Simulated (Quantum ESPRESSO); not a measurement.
Wanted: the native input for a Quantum ESPRESSO 7.5 run.

- Task: dielectric tensor
- Functional: PBEsol
- Potentials or basis: PseudoDojo 0.4.1 SR PBEsol standard
- Cutoff: 789 eV
- Density cutoff: 3157 eV
- k mesh: 10 × 10 × 6, shifted
- Occupations: fermi-dirac, width 0.05 eV
- Spin: no spin polarisation
- Mixing beta: 0.5
- Most SCF iterations: 120
- SCF threshold: 8e-10 Ry

The system is AlCl.

```
CELL_PARAMETERS angstrom
3.97988 0.00000 0.00000
-1.98994 3.44668 0.00000
0.00000 0.00000 6.52858
ATOMIC_POSITIONS crystal
Al 0.33333 0.66667 0.00000
Al 0.66667 0.33333 0.50000
Cl 0.33333 0.66667 0.38500
Cl 0.66667 0.33333 0.88500
```

The cell was built by a generator and needn't be a form met in nature.

These files were run (other wordings do the same):

pw.in

```
&CONTROL
  calculation = 'scf'
  prefix = 'pwscf'
  outdir = './tmp'
  pseudo_dir = './pseudo'
  tprnfor = .true.
  tstress = .true.
  disk_io = 'low'
/
&SYSTEM
  ibrav = 0
  celldm(1) = 8
  nat = 4
  ntyp = 2
  ecutwfc = 58
  nbnd = 16
  occupations = 'smearing'
  smearing = 'fd'
  degauss = 0.00367493
/
&ELECTRONS
  conv_thr = 8d-10
  electron_maxstep = 120
  mixing_beta = 0.5
/
ATOMIC_SPECIES
Al    26.9815 Al.upf
Cl    35.4500 Cl.upf
CELL_PARAMETERS alat
  0.9401115798261   0.0000000000000   0.0000000000000
 -0.4700557887320   0.8141605092268   0.0000000000000
  0.0000000000000   0.0000000000000   1.5421534425253
ATOMIC_POSITIONS crystal
Al     0.3333333300    0.6666666700    0.0000000000
Al     0.6666666700    0.3333333300    0.5000000000
Cl     0.3333333300    0.6666666700    0.3849999900
Cl     0.6666666700    0.3333333300    0.8849999900
K_POINTS automatic
10 10 6 0 0 1
```

gamma.in

```
&CONTROL
  calculation = 'bands'
  prefix = 'pwscf'
  outdir = './tmp'
  pseudo_dir = './pseudo'
  disk_io = 'low'
  verbosity = 'high'
/
&SYSTEM
  ibrav = 0
  celldm(1) = 8
  nat = 4
  ntyp = 2
  ecutwfc = 58
  nbnd = 16
  occupations = 'smearing'
  smearing = 'fd'
  degauss = 0.00367493
/
&ELECTRONS
  conv_thr = 1d-08
  electron_maxstep = 120
  mixing_beta = 0.5
  diago_full_acc = .true.
  startingwfc = 'random'
/
ATOMIC_SPECIES
Al    26.9815 Al.upf
Cl    35.4500 Cl.upf
CELL_PARAMETERS alat
  0.9401115798261   0.0000000000000   0.0000000000000
 -0.4700557887320   0.8141605092268   0.0000000000000
  0.0000000000000   0.0000000000000   1.5421534425253
ATOMIC_POSITIONS crystal
Al     0.3333333300    0.6666666700    0.0000000000
Al     0.6666666700    0.3333333300    0.5000000000
Cl     0.3333333300    0.6666666700    0.3849999900
Cl     0.6666666700    0.3333333300    0.8849999900
K_POINTS crystal
1
0.0 0.0 0.0 1
```

scf2.in

```
&CONTROL
  calculation = 'scf'
  prefix = 'pwscf'
  outdir = './tmp'
  pseudo_dir = './pseudo'
  tprnfor = .true.
  tstress = .true.
  disk_io = 'low'
/
&SYSTEM
  ibrav = 0
  celldm(1) = 8
  nat = 4
  ntyp = 2
  ecutwfc = 58
  nbnd = 16
  occupations = 'fixed'
/
&ELECTRONS
  conv_thr = 1d-13
  electron_maxstep = 120
  mixing_beta = 0.5
  startingpot = 'file'
/
ATOMIC_SPECIES
Al    26.9815 Al.upf
Cl    35.4500 Cl.upf
CELL_PARAMETERS alat
  0.9401115798261   0.0000000000000   0.0000000000000
 -0.4700557887320   0.8141605092268   0.0000000000000
  0.0000000000000   0.0000000000000   1.5421534425253
ATOMIC_POSITIONS crystal
Al     0.3333333300    0.6666666700    0.0000000000
Al     0.6666666700    0.3333333300    0.5000000000
Cl     0.3333333300    0.6666666700    0.3849999900
Cl     0.6666666700    0.3333333300    0.8849999900
K_POINTS automatic
10 10 6 0 0 1
```

ph.in

```
dielectric of AlCl
&INPUTPH
  prefix = 'pwscf'
  outdir = './tmp'
  tr2_ph = 1d-18
  fildyn = 'dyn'
  niter_ph = 90
  alpha_mix(1) = 0.7
  epsil = .true.
  trans = .false.
  zeu = .true.
/
0.0000000000 0.0000000000 0.0000000000
```

Potentials or basis: PseudoDojo 0.4.1 SR PBEsol standard.

Launch:

```bash
$ OMP_NUM_THREADS=1 pw.x -in pw.in > pw.out
$ OMP_NUM_THREADS=1 pw.x -in gamma.in > gamma.out
$ OMP_NUM_THREADS=1 pw.x -in scf2.in > scf2.out
$ OMP_NUM_THREADS=1 ph.x -in ph.in > ph.out
```

Results of the run:

```
Pressure                                : 15.7 GPa
Largest force                           : 0.235 eV/Å
Electronic dielectric tensor (diagonal) : 30.42, 30.42, 41.36
Born charges (mean of the diagonal)     : Al +2.66; Cl -2.65 e
```

Caveat: the mesh is thin for the dielectric tensor, Born charges and intensities, which usually come out too large; the cell is more than 3 GPa from zero pressure, which shifts response properties.

Wall time 10 min on 1 thread of Intel(R) Xeon(R) Platinum 8259CL CPU @ 2.50GHz (Skylake/Cascade Lake) (shared host), peak memory 0.11 GiB.
